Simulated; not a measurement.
Level of theory: DFT PBE, scalar-relativistic, plane waves, PAW. Settings: cutoff 420 eV, Γ-centred meshes spaced at most about 0.3 Å⁻¹, and about 0.25 Å⁻¹ or finer for metals (2π included), Gaussian smearing. No spin polarisation.

Temperature and zero-point effects are left out.

Two relaxed structures of Mg3B:

1.

```xyz
4
Lattice="4.0439 0.0000 0.0000 0.0000 4.0439 0.0000 0.0000 0.0000 4.0439" Properties=species:S:1:pos:R:3 pbc="T T T"
Mg    0.0000    2.0220    2.0220
Mg    2.0220    0.0000    2.0220
Mg    2.0220    2.0220    0.0000
B     0.0000    0.0000    0.0000
```

2.

```xyz
4
Lattice="-2.0487 2.0487 4.0349 2.0487 -2.0487 4.0349 2.0487 2.0487 -4.0349" Properties=species:S:1:pos:R:3 pbc="T T T"
Mg    0.0000    0.0000    4.0349
Mg    2.0487    0.0000    2.0175
Mg    0.0000    2.0487    2.0175
B     0.0000    0.0000    0.0000
```

**Question.** Which arrangement of the elements on these sites is preferred, and by what margin?

**Answer.** Cell 1 is lower, by 49 meV/atom. The two share one framework of sites and differ in which element sits where. Cell 1 has the Cu3Au (L1_2) type, space group Pm-3m (No. 221), 16.5 Å³/atom and no gap on its mesh; cell 2 has the TiAl3 (D0_22) type, space group I4/mmm (No. 139), 16.9 Å³/atom and no gap. Counting Mg atoms around B (those within 1.25 times the shortest such distance or 1.15 times the sum of covalent radii, 1.27 where that leaves under three; the shortest distance is added where it exceeds 1.18 times the sum of covalent radii), cell 1 and cell 2 both have B 12 from 2.9 Å. Even the lower one lies +0.56 eV/atom against the reference forms of the elements (uncorrected), so neither is stable at this level. In cell 1, Mg has 4 B at 2.86 Å and 8 Mg at 2.86 Å; around B lie 12 Mg at 2.86 Å. In cell 2, Mg on a site of symmetry 4/mmm is surrounded by 8 Mg at 2.88 Å and 4 B at 2.90 Å; Mg on a site of symmetry -4m2 has 4 B at 2.88 Å and 8 Mg at 2.88–2.90 Å; B is surrounded by 12 Mg at 2.88–2.90 Å. Both come from invented guesses.

Cells relaxed within their symmetry can be saddle points.
